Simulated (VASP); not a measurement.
# Y: nudged elastic band

Y, defect, 17 atoms in the cell. PBE, nudged elastic band; PAW potentials Y_sv (PBE set).

Path: a Y atom hops into a neighbouring Y vacancy; Moving images: 1.

## Input

INCAR.step1:
```
SYSTEM = Y
PREC     = Normal         ! precision mode
ENCUT    = 200            ! plane-wave cutoff, eV
EDIFF    = 1E-6           ! SCF threshold, eV
ISMEAR   = 1              ! smearing method
SIGMA    = 0.1            ! smearing width, eV
LREAL    = .FALSE.        ! projectors in reciprocal space
LASPH    = .TRUE.         ! aspherical terms in the spheres
NELM     = 100            ! most SCF steps
ALGO     = Normal         ! electronic algorithm
LWAVE    = .FALSE.        ! write WAVECAR
LCHARG   = .FALSE.        ! write CHGCAR
IBRION   = 2              ! ionic algorithm
NSW      = 100            ! ionic steps
ISIF     = 2              ! what is computed and relaxed
EDIFFG   = -0.02          ! ionic threshold
POTIM    = 0.5            ! step
KPAR     = 8             
```

INCAR.step3, as INCAR.step1 but for:
```
- IBRION = 2
- ISIF = 2
- EDIFFG = -0.02
- POTIM = 0.5
+ IBRION = 1
+ POTIM = 0.3
+ EDIFFG = -0.05
+ SPRING = -5
+ IMAGES = 1
```

KPOINTS:
```
k-points
0
Gamma
  6 3 2
```

00/POSCAR:
```
Y
1.0
    1.8253862983      1.0538872707      8.7249510165
   -3.6507725966      2.1077745414     17.4499020330
    0.0000000000     -6.3233236242     26.1748530495
Y
17
Direct
    0.7691748406      0.3883507837      0.5959390084
    0.7932294935      0.3875648533      0.9222099988
    0.7855059036      0.8936659300      0.2543293910
    0.7744588376      0.8830209618      0.5981836484
    0.7728448970      0.8958211864      0.9230497784
    0.2246404326      0.1117480857      0.0731711606
    0.2253569722      0.1113741379      0.4073174452
    0.2169273414      0.1076820582      0.7441550782
    0.2191182750      0.6092953312      0.0769132301
    0.2218263038      0.6119663931      0.4076326198
    0.2244664805      0.6123293903      0.7384112649
    0.0032176434      0.0001604475      0.9985140911
    0.0056628480      0.9945451648      0.3343373934
    0.9969915797      0.9973496827      0.6693021025
    0.9984296016      0.5007314409      0.9987096476
    0.9866615691      0.5035007189      0.3333746574
    0.0026114305      0.5014556587      0.6648243010
```

01/POSCAR:
```
Y
1.0
    1.8253862983      1.0538872707      8.7249510165
   -3.6507725966      2.1077745414     17.4499020330
    0.0000000000     -6.3233236242     26.1748530495
Y
17
Direct
    0.7852745069      0.3800991260      0.5990530409
    0.8011585072      0.3817391815      0.9266965405
    0.7948471285      0.8826475624      0.2610174931
    0.7906775897      0.8786605615      0.5983043569
    0.7871965597      0.8835437038      0.9299883466
    0.2407399565      0.1034964194      0.0762852549
    0.0130073434      0.2417977732      0.3376691159
    0.2248560584      0.1018563279      0.7486417244
    0.2353369500      0.6049349914      0.0770339107
    0.2311674816      0.6009480390      0.4143207123
    0.2388179456      0.6000518709      0.7453499050
    0.0133104989     -0.0088498380      1.0045139577
    0.0225080616      0.9873199741      0.3381504693
    1.0122883535      0.9901069208      0.6729652793
    1.0137264063      0.4934886418      1.0023728477
    1.0035067882      0.4962755833      0.3371876926
    0.0127043141      0.4924453861      0.6708241690
```

02/POSCAR:
```
Y
1.0
    1.8253862983      1.0538872707      8.7249510165
   -3.6507725966      2.1077745414     17.4499020330
    0.0000000000     -6.3233236242     26.1748530495
Y
17
Direct
    0.8013741731      0.3718474683      0.6021670734
    0.8090875210      0.3759135097      0.9311830822
    0.8041883534      0.8716291948      0.2677055952
    0.8068963418      0.8743001611      0.5984250654
    0.8015482224      0.8712662213      0.9369269147
    0.2568394805      0.0952447531      0.0793993492
   -0.1993422855      0.3722214085      0.2680207866
    0.2327847753      0.0960305976      0.7531283706
    0.2515556250      0.6005746516      0.0771545913
    0.2405086594      0.5899296850      0.4210088047
    0.2531694107      0.5877743514      0.7522885451
    0.0234033544     -0.0178601235      1.0105138244
    0.0393532751      0.9800947834      0.3419635451
    1.0275851273      0.9828641588      0.6766284561
    1.0290232110      0.4862458427      1.0060360478
    1.0203520073      0.4890504477      0.3410007278
    0.0227971977      0.4834351135      0.6768240369
```

POSCAR.step1:
```
Y
1.0
    1.8253862983      1.0538872707      8.7249510165
   -3.6507725966      2.1077745414     17.4499020330
    0.0000000000     -6.3233236242     26.1748530495
Y
17
Direct
    0.7788755500      0.3894377750      0.5929585167
    0.7788755500      0.3894377750      0.9262918500
    0.7788755500      0.8894377750      0.2596251833
    0.7788755500      0.8894377750      0.5929585167
    0.7788755500      0.8894377750      0.9262918500
    0.2211244500      0.1105622250      0.0737081500
    0.2211244500      0.1105622250      0.4070414833
    0.2211244500      0.1105622250      0.7403748167
    0.2211244500      0.6105622250      0.0737081500
    0.2211244500      0.6105622250      0.4070414833
    0.2211244500      0.6105622250      0.7403748167
    0.0000000000      0.0000000000      0.0000000000
    0.0000000000      0.0000000000      0.3333333333
    0.0000000000      0.0000000000      0.6666666667
    0.0000000000      0.5000000000      0.0000000000
    0.0000000000      0.5000000000      0.3333333333
    0.0000000000      0.5000000000      0.6666666667
```

POSCAR.step2:
```
Y
1.0
    1.8253862983      1.0538872707      8.7249510165
   -3.6507725966      2.1077745414     17.4499020330
    0.0000000000     -6.3233236242     26.1748530495
Y
17
Direct
    0.7788755500      0.3894377750      0.5929585167
    0.7788755500      0.3894377750      0.9262918500
    0.7788755500      0.8894377750      0.2596251833
    0.7788755500      0.8894377750      0.5929585167
    0.7788755500      0.8894377750      0.9262918500
    0.2211244500      0.1105622250      0.0737081500
   -0.2211244500      0.3894377750      0.2596251833
    0.2211244500      0.1105622250      0.7403748167
    0.2211244500      0.6105622250      0.0737081500
    0.2211244500      0.6105622250      0.4070414833
    0.2211244500      0.6105622250      0.7403748167
    0.0000000000      0.0000000000      0.0000000000
    0.0000000000      0.0000000000      0.3333333333
    0.0000000000      0.0000000000      0.6666666667
    0.0000000000      0.5000000000      0.0000000000
    0.0000000000      0.5000000000      0.3333333333
    0.0000000000      0.5000000000      0.6666666667
```

Commands (each step's output is kept before the next begins):
```
cat potpaw_PBE.64/Y_sv/POTCAR > POTCAR
cp INCAR.step1 INCAR
cp POSCAR.step1 POSCAR
mpirun -np 8 vasp_std > vasp.out
cp POSCAR.step2 POSCAR
mpirun -np 8 vasp_std > vasp.out
# 00 and 02 hold the relaxed ends, the second shifted as a whole so that the mean position stays; the images between are interpolated (pair-distance (IDPP))
cp INCAR.step3 INCAR
mpirun -np 8 vasp_std > vasp.out
```

## Result

- Barrier (eV): 0.588
- Barrier of the reverse step (eV): 0.588
- Energy of the second end over the first (eV): 0.000
- Top of the path (share of its length): 0.50
- Length of the path (Å): 4.19
- Steps of the band: 15
- Ionic steps, all stages: 29
- Electronic steps, all stages: 279

Energy along the relaxed band:

| Image | Distance along the path (Å) | Energy above the first end (eV) | Slope along the path (eV/Å) | Largest force across the path (eV/Å) |
|---|---|---|---|---|
| 0 | 0.000 | 0.000 | relaxed end |  |
| 1 | 2.095 | 0.588 | -0.000 | 0.048 |
| 2 | 4.190 | -0.000 | relaxed end |  |

The cell is Y (18 atoms) with one Y atom missing.

The two ends have the same energy within 0.01 eV.

Limits: the cutoff lies under the usual one of these potentials, so the numbers hold a basis-set error; the cell holds 17 atoms, so the vacancy or interstitial meets its own images and the barrier isn't that of a lone defect; the middle image stays on the straight, symmetric line between the sites; a way around it wasn't tried; a single image in the middle can't show two humps with a dip between them, and says nothing of the springs.

VASP 6.6.1 took 3327 s on 8 cores (Intel Xeon Platinum 8488C (Sapphire Rapids)), a shared host.
